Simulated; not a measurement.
**Magnetic orders of a Fe3N2 cell**

Theory: DFT PBE, scalar-relativistic, plane waves, PAW. Cutoff 420 eV, Γ-centred meshes of about 0.25 Å⁻¹ or finer for metals and 0.3 Å⁻¹ for insulators (2π included), Gaussian smearing. Collinear spin where magnetic atoms keep a moment.

The cell below was relaxed from parallel moments. Cell and atoms were then relaxed again from each of the other starts listed; signs follow the order of the atoms, and wave vectors are in units of this cell's reciprocal vectors.

```yaml
crystal:
  lattice:
    - [2.24489, 1.29609, 2.48844]
    - [-2.24489, 1.29609, 2.48844]
    - [0.00000, -2.59218, 2.48844]
  atoms:
    - { symbol: Fe, position: [0.50000, 0.17214, 0.82786] }
    - { symbol: Fe, position: [0.82786, 0.50000, 0.17214] }
    - { symbol: Fe, position: [0.17214, 0.82786, 0.50000] }
    - { symbol: N, position: [0.31989, 0.31989, 0.31989] }
    - { symbol: N, position: [0.68011, 0.68011, 0.68011] }
```

A. no spin polarisation
B. opposed moments in the cell: ↑ ↑ ↓ · ·
C. parallel moments

**Question.** Rank the orders by energy.

**Answer.** B and C end in one state (ferromagnetic moments up to 0.3 μB), which is level with A within the noise.

| start | ends with | ΔE (meV/atom) | largest site moment (μB) | net moment (μB/atom) | V (Å³/atom) | gap on mesh (eV) | group |
| --- | --- | --- | --- | --- | --- | --- | --- |
| B | ferromagnetic | 0 | 0.25 | 0.15 | 8.69 | 0.00 | R32 |
| C | ferromagnetic | 0 | 0.25 | 0.15 | 8.69 | 0.00 | R32 |
| A | no moments | 0 | 0.00 | 0.00 | 8.67 | 0.00 | R32 |

Only these collinear orders were computed (2 further starts didn't finish or ended in doubt).

The k mesh leaves some 4 meV/atom of noise in the energy of each metallic cell.

Run times: 3 of the runs behind this (PBE cell relaxation; inputs of 5 atoms) needed 2.2 to 13 min of wall time each, on one thread of Arm Neoverse V1. Launch command: `dft run input.yaml --threads 1 --pin off --max-ram 2560MiB --backend cpu --events-out ev --progress --plain --runs-dir out`. The hosts were shared with other jobs. The program was a development build.
